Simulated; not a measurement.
**C started in the widest void in zincblende AlN, 65 atoms, charge −1**

All numbers come from an electronic-structure code (PAW, plane waves, no spin–orbit coupling) at the single k point (¼, ¼, ¼) without its symmetry partners. The atoms were relaxed with PBEsol in a fixed cell; other functionals are single points on those atoms unless said otherwise. The valence top and gap of the host come from its small cell on a dense mesh, with the band extrema sought between the mesh points, lined up by the mean potential, PBEsol gap 3.19 eV, HSE06 gap 4.55 eV. The charge correction uses an assumed dielectric constant of 8.5.

Cell: a = 8.755 Å, b = 8.755 Å, c = 8.755 Å, α = 90.00°, β = 90.00°, γ = 90.00°.

Nearest atoms after relaxation, from the placed atom (for vacancies from the middle of the vacant sites): N at 1.37 Å, Al at 1.81 Å, Al at 1.98 Å, Al at 2.01 Å, N at 2.64 Å, Al at 2.76 Å, N at 2.82 Å, N at 2.82 Å.

Chemical potentials μ are those of reference phases of the elements at zero temperature by the same functional (the usual solids, diamond for C, grey Sn, and the molecules H2, N2, O2, F2, Cl2, Br2 and S8).

```csv
functional,E(defect) − E(host) − Σ nμ + q·E_VBM (eV),monopole (eV),alignment (eV),formation energy at E_F = VBM (eV),moment (μB),"wall time, shared host"
PBEsol,9.53,0.27,-0.05,9.75,1.0,16 s on NVIDIA GB200 (relaxation)
HSE06,10.67,0.27,-0.04,10.90,1.0,14 s on NVIDIA GB200
```

Problem. How does the monopole term follow by hand for this cubic cell?

Solution. q²·α·e²/(4πε₀)/(2εL) with the Madelung constant α = 2.837 and e²/4πε₀ = 14.40 eV·Å: 1 × 2.837 × 14.40 / (2 × 8.5 × 8.755) = 0.27 eV.

HSE06 one-electron levels near the gap (the ten most localised at most), from the host's valence top, not corrected for the charge's images:

| level (eV) | spin | filling | atoms sharing it | element of the atom with most weight |
| --- | --- | --- | --- | --- |
| -0.27 | up | 1.00 | 35.3 | spread |
| -0.17 | up | 1.00 | 30.4 | spread |
| -0.15 | down | 1.00 | 29.2 | spread |
| -0.03 | up | 1.00 | 34.2 | spread |
| -0.01 | down | 1.00 | 32.2 | spread |
| 0.10 | up | 1.00 | 14.5 | N |
| 0.36 | down | 1.00 | 9.5 | N |
| 2.74 | up | 1.00 | 4.3 | C |
| 2.85 | up | 1.00 | 5.7 | C |
| 3.09 | down | 1.00 | 6.2 | C |

All elements are taken at their own reference at once; growth conditions shift these energies, within the limits that competing phases set.

One k point and a cell of this size can leave errors of several tenths of an eV in such numbers.
